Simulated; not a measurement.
Computed with an electronic-structure code, DFT PBE, scalar-relativistic, plane waves, PAW. Settings: cutoff 420 eV, Γ-centred meshes spaced at most about 0.3 Å⁻¹, and about 0.25 Å⁻¹ or finer for metals (2π included), Gaussian smearing. No spin polarisation.

Temperature and zero-point effects are left out.

Task: Order these relaxed structures of Al₃RuN by energy, lowest first, with the energy over the lowest of them.
A.

```xyz
10
Lattice="1.4772 -5.0136 0.0000 1.4772 5.0136 0.0000 0.0000 0.0000 8.4175" Properties=species:S:1:pos:R:3 pbc="T T T"
Al    1.4772   -4.4899    2.1044
Al    1.4772    4.4899    6.3131
Al    1.4772    1.3816    8.1783
Al    1.4772   -1.3816    3.9695
Al    1.4772   -1.3816    0.2392
Al    1.4772    1.3816    4.4479
Ru    1.4772   -2.6082    6.3131
Ru    1.4772    2.6082    2.1044
N     0.0000    0.0000    0.0000
N     0.0000    0.0000    4.2087
```

B.

```xyz
5
Lattice="3.6220 0.0000 0.0000 0.0000 3.6220 0.0000 0.0000 0.0000 5.3762" Properties=species:S:1:pos:R:3 pbc="T T T"
Al    0.0000    0.0000    0.2070
Al    1.8110    0.0000    2.9993
Al    0.0000    1.8110    2.9993
Ru    1.8110    1.8110    4.7112
N     0.0000    0.0000    2.1271
```

C.

```xyz
5
Lattice="3.0334 0.0000 0.0000 0.0000 3.0334 0.0000 0.0000 0.0000 6.5909" Properties=species:S:1:pos:R:3 pbc="T T T"
Al    1.5167    1.5167    4.6440
Al    1.5167    1.5167    1.9470
Al    0.0000    0.0000    0.0000
Ru    0.0000    0.0000    3.2955
N     1.5167    1.5167    0.0000
```

Result: C (0 meV/atom), A (201 meV/atom), B (296 meV/atom). Forms: C P4/mmm; A Cmcm; B P4mm. Counting Al or Ru atoms around N (for each partner element, those within 1.25 times its shortest distance or 1.15 times the sum of covalent radii, where it is the nearest in units of that sum or under 1.3): C has N 6; A has N 6; B has N 5. All come from invented guesses.

Cells relaxed within their symmetry can be saddle points. Some types were kept out of the candidates beforehand, so the set may lack a known form.
